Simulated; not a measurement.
The calculation used DFT PBE, scalar-relativistic, plane waves, PAW. Cutoff 420 eV, Γ-centred meshes of about 0.25 Å⁻¹ or finer for metals and 0.3 Å⁻¹ for insulators (2π included), Gaussian smearing. No spin polarisation.

All energies are static (0 K, no zero-point motion).

Compare these two cells of Mg7Te, each relaxed at this level.

A. Space group P-6m2 (No. 187), hexagonal, a = 6.361 Å, c = 5.381 Å. Around Mg on a site of symmetry mm2 lie 10 Mg at 3.15–3.25 Å and 2 Te at 3.18 Å; Mg on a second site of symmetry mm2 is surrounded by 10 Mg at 3.11–3.25 Å and 2 Te at 3.28 Å; Mg on a site of symmetry -6m2 is surrounded by 12 Mg at 3.18–3.25 Å; Te has 12 Mg at 3.18–3.28 Å.

B. Space group P6_3/mmc (No. 194), hexagonal, a = 6.331 Å, c = 10.865 Å. Around Mg on a site of symmetry 2/m lie 10 Mg at 3.17–3.27 Å and 2 Te at 3.17 Å; around Mg on a site of symmetry mm2 lie 10 Mg at 3.12–3.27 Å and 2 Te at 3.29 Å; Mg on a site of symmetry -6m2 has 12 Mg at 3.17–3.27 Å; Te has 12 Mg at 3.17–3.29 Å.

Question: Which would you expect to be lower, and how large is the difference?

Answer: They are level within the accuracy (2 meV/atom apart, with B the lower in these runs). A has Mg and Te ordered on hcp sites, space group P-6m2 (No. 187), 23.6 Å³/atom and no gap on its mesh; B has Mg and Te ordered on dhcp sites, space group P6_3/mmc (No. 194), 23.6 Å³/atom and no gap. Both come from trial cells of a structure search, whose lowest cell (Fm-3m, 23.6 Å³/atom) lies 37 meV/atom below the lower of the two.

For metals, differences of a few meV/atom aren't resolved. Spin–orbit coupling, which can matter for Te, is left out. With atoms moved at random, A ended within 5 meV/atom of its own energy, in a cell of lower symmetry. Other cells relaxed within their symmetry can be saddle points. Some types were kept out of the candidates beforehand, so the set may lack a known form.

Time and hardware: 3 of the runs behind this (PBE cell relaxation; inputs of 8 to 16 atoms) took 13 to 96 s of wall time each, on one thread of Intel Xeon 6975P-C (Granite Rapids). Launch command: `dft run input.yaml --threads 1 --pin off --max-ram 2560MiB --backend cpu --events-out ev --progress --plain --runs-dir out`. The hosts were shared, so the times are rough. The program was a development build.
